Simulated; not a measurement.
**LiIn, a strained cell with displaced atoms**

```
CELL_PARAMETERS angstrom
-3.35571 6.64049 3.03818
3.61717 -0.07014 3.43994
3.64726 3.51613 -0.10023
ATOMIC_POSITIONS crystal
In 0.99690 0.99629 0.01080
In 0.50486 0.50426 0.00706
In 0.12233 0.38234 0.24879
In 0.61744 0.87770 0.26036
Li 0.25179 0.74935 0.50646
Li 0.75677 0.25332 0.49304
Li 0.37978 0.12696 0.74559
Li 0.86806 0.62208 0.74788
```

Level: PBE, no spin polarisation; 420 eV; 3×4×4 (shifted by 0.5, 0.5, 0 steps) mesh; fermi-dirac occupations (width 0.1 eV); the program, fixed geometry.

Is it stable against the elements?

-0.25 eV an atom against the elements' usual phases (free molecules for gases, crystals otherwise, with no correction for O₂ or N₂), so it is bound against them; other compounds may still compete. Relaxing would lower it.

What does the stress say?

The pressure is 0.4 GPa (compression positive), so with the atoms held at these fractions the cell is close to zero pressure. The principal stresses -3.9, 0.5, 4.5 GPa differ, so its shape would change too.

What happens at the Fermi level?

It is a metal, with about 1.1 states/eV a cell as the mean within 0.25 eV of the Fermi level, mostly In p (58 %), In s (21 %) and Li s (15 %).

Where is the largest force?

The largest is on In1: 0.32 eV/Å, components (-0.16, -0.01, 0.28). It makes 140° with the line to a nearest neighbour, In4 at 2.87 Å, pointing away from it.

Describe some of the short contacts.

In–Li at 2.76 Å: least valence density 0.09 e/Å³ and ELF 0.06 there. Li–Li at 2.85 Å: least valence density 0.05 e/Å³ and ELF 0.15 there. In–In at 2.87 Å: least valence density 0.27 e/Å³ and ELF 0.43 there. Both are smooth PAW fields, read partly inside the augmentation spheres.

Origin: a strained cell with displaced atoms, so it need not be a known compound. Caveats: the k mesh is coarse if the cell is a metal.

Run time, from a saved density: 18 s on 2 threads of Arm Neoverse N1, on a shared host, peak memory 0.44 GiB. The time holds forces, stress, DOS, ELF.
